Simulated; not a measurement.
An input:

```yaml
crystal:
  lattice:
    - [-1.7379403969, 1.7379403969, 1.7379403969]
    - [1.7379403969, -1.7379403969, 1.7379403969]
    - [1.7379403969, 1.7379403969, -1.7379403969]
  atoms:
    - { symbol: Li, position: [0.0, 0.0, 0.0] }
hamiltonian:
  xc: r2scan
  pseudopotentials:
    kind: paw
    paw:
      Li: "pseudopotentials/Li.paw"
basis:
  ecutwfc: 500
  fft_grid_basis: typed
kpoints:
  mp_grid: { grid: [13, 13, 13], shift: [0, 0, 0] }
magnetization:
  spin_polarized: false
scf:
  occupations: { method: methfessel_paxton, width: 0.3 }
  lower_state_search: "off"
output:
  stress: true
  write_density: true
  write_potential: true
  elf: true
  volumetric_format: npy
```

Output

```
Engine: dft, aarch64-unknown-linux-gnu
Pseudopotentials: kind: paw
Pseudopotential: Li, paw, valence charge 3, recommended cutoff 500 eV (meta_gga) 
Functional definition: r2SCAN
  parameter k0 = 0.174
  parameter k1 = 0.065
  parameter a1 = 4.9479
  exchange = r2scan_x(k0 = k0, k1 = k1, a1 = a1)
  correlation = r2scan_c
Crystal: 1 atoms, lattice volume = 20.997 Å³
Basis set: ecut = 500 eV, 555 PW (Γ), exchange–correlation on 96×96×96 points (64 copies of the dense FFT grid, shifted against one another)
Bands: 6, of which v1, the nominal top of the filled ones, is band 2 counted from 1 (1 counted from 0)
Symmetry: 48 space group operations
Space group: Im-3m (ITA 229), of the structure as read, at distance tolerance 2.8e-5 Å
k-points: 84 of 2197
Non-local potential: Li, projectors of the file, l = 0: 3, l = 1: 2, l = 2: 1
PAW form: soft (Blöchl's): semilocal exchange-correlation on the pseudo side does not see the compensation charge
PAW one-centre angular grid: Li, 302 points (default); XC on 327 of its mesh's 2665 points in the sphere
Initial density: superposition of atomic densities (neutral atoms: chi_scale 0, normalization atom), corrected by the library's trained network
Initial wavefunctions: pseudopotential atomic-orbital guess
Functional: x = r2scan, c = r2scan; τ floored in thin density (d = 2e-4 eV/Å³)
SCF iter   1: F=—  HF=-205.134317 eV  |F-HF|=—  |Δ(HF+E_count)|=         —  Δρ=2.24e-3  dr2=3.03e-4  dr2_τ=3.16e-4  ethr=1.77e-3  ⟨swp⟩=4.9  Hψ=4015  notcnv=0
SCF iter   2: F=—  HF=-205.134188 eV  |F-HF|=—  |Δ(HF+E_count)|=   1.29e-4  S|Δr|=    0.00e0  Δρ=1.05e-3  dr2=7.62e-5  dr2_τ=6.64e-6  ethr=1.01e-5  ⟨swp⟩=2.0  Hψ=1630  notcnv=0  defer=12
SCF iter   3: F=—  HF=-205.134196 eV  |F-HF|=—  |Δ(HF+E_count)|=   7.13e-6  S|Δr|=    0.00e0  Δρ=5.21e-5  dr2=3.03e-7  dr2_τ=1.54e-7  ethr=2.54e-6  ⟨swp⟩=2.0  Hψ=617  notcnv=0  defer=12
SCF iter   4: F=-205.134198 eV  HF=-205.134198 eV  |F-HF|=6.41e-10  |Δ(HF+E_count)|=   2.75e-6  S|Δr|=    0.00e0  Δρ=1.23e-5  dr2=8.09e-9  dr2_τ=1.61e-9  ethr=3.33e-9  ⟨swp⟩=8.6  Hψ=3106  notcnv=0
SCF 1 converged in 4 iterations: F = -205.134198 eV  dr2 = 8.09e-9
SCF converged after 4 iterations
Stability not checked: this state was not tested for a lower state beside it, because cold or Methfessel-Paxton smearing, or corrected tetrahedra, fill the levels in a way that the test cannot read (fill_not_monotonic; see scf.lower_state_search)
Free energy (F): -205.134198 eV
Harris-Foulkes:  -205.134198 eV  (|F-HF|=6.41e-10)
Internal energy: -205.134875 eV  (E = F + TS)
E sigma→0 (E₀):  -205.134368 eV
Entropy (-TS):   0.000677 eV (0.677 meV/atom)
Fermi energy:    1.018655 eV
--- Per-component energies (eV) ---
  E_band       = -94.905943
  E_kinetic    = 21.122612
  E_local      = -133.328215  (includes V_loc(G=0)·N_el)
  E_nonlocal   = -33.327484
  E_hartree    = 39.647438
  E_xc         = -9.588596
  E_vxc        = -13.661415  (∫ρ·V_xc dr)
  E_paw        = -21.816859  (= ΣΔE_a)
  E_vpaw       = -15.832668  (= ΣTr[D̂ρ^β])
  E_aug_tail   = -0.000099  (compensation charges beyond the density's cutoff)
  E_vtau       = 0.827343  (kinetic-family band-sum trace: ∫τ·v_τ [+ j·A + Jᵃ·Aᵃ] dr)
  E_ewald      = -67.843673
  E_smearing   = 0.000677  (= −TS)
  E_closure    = -0.000000  (closes the sum)
  Σ components = -205.134198   (vs F -205.134198, Δ=0.00e0)
--- Stress (GPa, compression-positive) ---
       -0.011664       0.000000       0.000000
       -0.000000      -0.011664       0.000000
       -0.000000       0.000000      -0.011664
  P = ⅓ Tr σ = -0.0117 GPa (-0.117 kbar)
--- Band table (eV; the first three rows and the last of 84) ---
  k-point 0: bands = ["-47.1952", "-2.9182", "16.7913", "16.7913", "16.7913", "21.1264"]
  k-point 1: bands = ["-47.1942", "-2.7960", "15.8726", "16.1563", "16.5595", "19.7457"]
  k-point 2: bands = ["-47.1913", "-2.4292", "13.5095", "15.0041", "15.9367", "18.3163"]
  k-point 83: bands = ["-47.1656", "6.0431", "7.0022", "7.0022", "9.0923", "9.9958"]
```

Launched by

```sh
dft run input.yaml --threads 2 --pin off --max-ram 5120MiB --backend cpu --events-out ev --progress --plain --runs-dir out
```

On 2 threads of Arm Neoverse V1 (shared host) this took about 1.2 s of wall time and 2.2 s of CPU time, with 0.27 GiB at the peak.
